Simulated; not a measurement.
Level: PBE, no spin polarisation; 420 eV; 7×7×3 Γ-centred mesh; fermi-dirac occupations (width 0.0453 eV); the program, fixed geometry.

Computed maps in the lattice plane spanned by a (left to right, 3.90 Å, 12 points from zero) and b (bottom to top, 3.90 Å, 12 points from zero), 90° apart, at height 0.854 along c. The fields are smooth PAW ones with compensation charges, not the true ones near nuclei.

Valence density. Digits on a logarithmic scale: 0 up to 0.03 e/Å³, each further digit a factor of 1.6, 9 from 1.3 e/Å³ up:
```
444589998544
444468986444
654456665445
986545554568
998655555689
999655555699
998655555689
986545554568
654456665445
444468986444
444589998544
444699999644
```

ELF. Ten even steps from '0' (0.05) to '9' (0.85):
```
100499799400
000169996100
541014541014
996101110169
799411111499
279511211597
799411111499
996101110169
541014541014
000169996100
100499799400
210597279501
```

Question: The cell is LaBi2BrO4. Which atoms lie within 0.2 Å of this plane, and where (fractions of a and b)?

Answer: O at (0.50, 0.00), O at (0.00, 0.50). The whole cell:
```yaml
crystal:
  lattice:
    - [3.89764, 0.00000, 0.00000]
    - [0.00000, 3.89764, 0.00000]
    - [0.00000, 0.00000, 9.25498]
  atoms:
    - { symbol: La, position: [0.00000, 0.00000, 0.00000] }
    - { symbol: Bi, position: [0.50000, 0.50000, 0.72930] }
    - { symbol: Bi, position: [0.50000, 0.50000, 0.27070] }
    - { symbol: O, position: [0.50000, 0.00000, 0.85400] }
    - { symbol: O, position: [0.00000, 0.50000, 0.85400] }
    - { symbol: O, position: [0.50000, 0.00000, 0.14600] }
    - { symbol: O, position: [0.00000, 0.50000, 0.14600] }
    - { symbol: Br, position: [0.00000, 0.00000, 0.50000] }
```

Origin: a known structure type with other elements, at an estimated volume, so it need not be a known compound. Caveats: atoms or cell far from equilibrium; f levels without a U or exact exchange are poorly placed.

Time and hardware: the run behind this (8 atoms in its input) needed 66 s (wall time) on one thread (processor not recorded). The program was a development build.
